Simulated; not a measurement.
TlBi: one input, then a changed one

The cell was built from the rocksalt type and relaxed in the same program, and has space group Fm-3m; it needn't be a known or the stable phase.

First run: DFT, LDA, PAW with the program's default frozen-core files, scalar-relativistic.

Command: `dft run input.yaml --threads 1 --pin off --max-ram 2048MiB --backend cpu --events-out ev --progress --plain --runs-dir out` The run took 9.6 s on 1 thread of Arm Neoverse N1, with other jobs on the host, peak memory 0.41 GiB.

```yaml
crystal:
  lattice:
    - [0.0, 3.2230284881, 3.2230284881]
    - [3.2230284881, 0.0, 3.2230284881]
    - [3.2230284881, 3.2230284881, 0.0]
  atoms:
    - { symbol: Tl, position: [0.0, 0.0, 0.0] }
    - { symbol: Bi, position: [0.5, 0.5, 0.5] }
kpoints:
  mp_grid: { grid: [9, 9, 9] }
  band_path:
    path:
      - [0.0, 0.0, 0.0]
      - [0.5, 0.0, 0.5]
      - [0.625, 0.25, 0.625]
      - [0.375, 0.375, 0.75]
      - [0.0, 0.0, 0.0]
      - [0.5, 0.5, 0.5]
      - [0.5, 0.25, 0.75]
      - [0.5, 0.0, 0.5]
    npoints: 5
scf:
  occupations: { method: fermi_dirac, width: 0.05 }
hamiltonian:
  xc: lda
  pseudopotentials: { kind: paw }
output:
  forces: true
  stress: true
  eigenvalues: true
  efg: { contact_densities: true }
```

Result: converged; pressure -3.94 GPa; no gap on the k mesh; 6 SCF iterations.

Spin–orbit coupling is left out, though it moves levels of the heavy atoms by tenths of an eV or more.

The input is then changed:

```diff
@@ -21,5 +21,6 @@
     npoints: 5
 scf:
-  occupations: { method: fermi_dirac, width: 0.05 }
+  occupations: { method: cold, width: 0.01 }
+  algorithm: density_mixing
 hamiltonian:
   xc: lda
@@ -30,3 +31,7 @@
   eigenvalues: true
   efg: { contact_densities: true }
+  write_density: true
+  write_potential: true
+  elf: true
+  volumetric_format: npy
```

Predict the outcome of the changed run.

It converged; energy at zero smearing +0.3 meV/atom from the first run; pressure -3.92 GPa; no gap on the k mesh; 6 SCF iterations.
